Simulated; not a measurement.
Method: DFT PBE, scalar-relativistic, plane waves, PAW. All cells share a 420 eV cutoff and Γ-centred k meshes spaced at most about 0.3 Å⁻¹ (about 0.25 or finer for metals, 2π included). No spin polarisation.

Temperature and zero-point effects are left out.

Two forms of GaTe3O2 were relaxed alike.

A.

```cif
data_structure
_symmetry_space_group_name_H-M 'P4mm'
_symmetry_Int_Tables_number 99
_cell_length_a 5.9925
_cell_length_b 5.9925
_cell_length_c 4.2613
_cell_angle_alpha 90.000
_cell_angle_beta 90.000
_cell_angle_gamma 90.000
_cell_volume 153.02
loop_
_atom_site_label
_atom_site_type_symbol
_atom_site_symmetry_multiplicity
_atom_site_Wyckoff_symbol
_atom_site_fract_x
_atom_site_fract_y
_atom_site_fract_z
_atom_site_occupancy
Ga1 Ga 1 a 0.00000 0.00000 0.64057 1
Te1 Te 2 c 0.50000 0.00000 0.62935 1
Te2 Te 1 b 0.50000 0.50000 0.47950 1
O1 O 2 c 0.50000 0.00000 0.08255 1
```

B.

```cif
data_structure
_symmetry_space_group_name_H-M 'P4/mmm'
_symmetry_Int_Tables_number 123
_cell_length_a 3.3961
_cell_length_b 3.3961
_cell_length_c 11.5033
_cell_angle_alpha 90.000
_cell_angle_beta 90.000
_cell_angle_gamma 90.000
_cell_volume 132.67
loop_
_atom_site_label
_atom_site_type_symbol
_atom_site_symmetry_multiplicity
_atom_site_Wyckoff_symbol
_atom_site_fract_x
_atom_site_fract_y
_atom_site_fract_z
_atom_site_occupancy
Ga1 Ga 1 d 0.50000 0.50000 0.50000 1
Te1 Te 1 a 0.00000 0.00000 0.00000 1
Te2 Te 2 g 0.00000 0.00000 0.73134 1
O1 O 2 h 0.50000 0.50000 0.72514 1
```

**Question.** Which would you expect to be lower, and how large is the difference?

**Answer.** A is lower, by 130 meV/atom. A has space group P4mm (No. 99), 25.5 Å³/atom and no gap on its mesh; B has space group P4/mmm (No. 123), 22.1 Å³/atom and no gap. Counting O or Te atoms around Ga (for each partner element, those within 1.25 times its shortest distance or 1.15 times the sum of covalent radii, where it is the nearest in units of that sum or under 1.3; the shortest distance is added where it exceeds 1.18 times the sum of covalent radii), A has Ga 4 and B has Ga 2 from 2.6 Å. The lower one is the more open, so pressure narrows the difference. In A, Ga is surrounded by 4 Te at 3.00 Å; Te on a site of symmetry 2mm has 1 O at 1.93 Å, 1 O at 2.33 Å, 2 Ga at 3.00 Å and 2 Te at 3.06 Å; O has 1 Te at 1.93 Å, 1 Te at 2.33 Å and 2 Te at 3.44 Å; 1 more site not described. In B, Ga is surrounded by 2 O at 2.59 Å; Te on a site of symmetry 4/mmm is surrounded by 2 Te at 3.09 Å and 4 Te at 3.40 Å; O has 4 Te at 2.40 Å and 1 Ga at 2.59 Å; 1 more site not described. Both come from invented guesses. The lowest form computed isn't among them: it has space group R-3m (No. 166), 19.0 Å³/atom and lies 0.36 eV/atom below the best shown.

These runs have no spin–orbit coupling, which can matter for Te. In P4mm, P4/mmm an odd number of electrons in the primitive cell allows no gap without spin; a larger cell or a magnetic state could open one. Cells relaxed within their symmetry can be saddle points. Some structure types and database cells were kept out of the candidates from the start, so a known form may be missing.
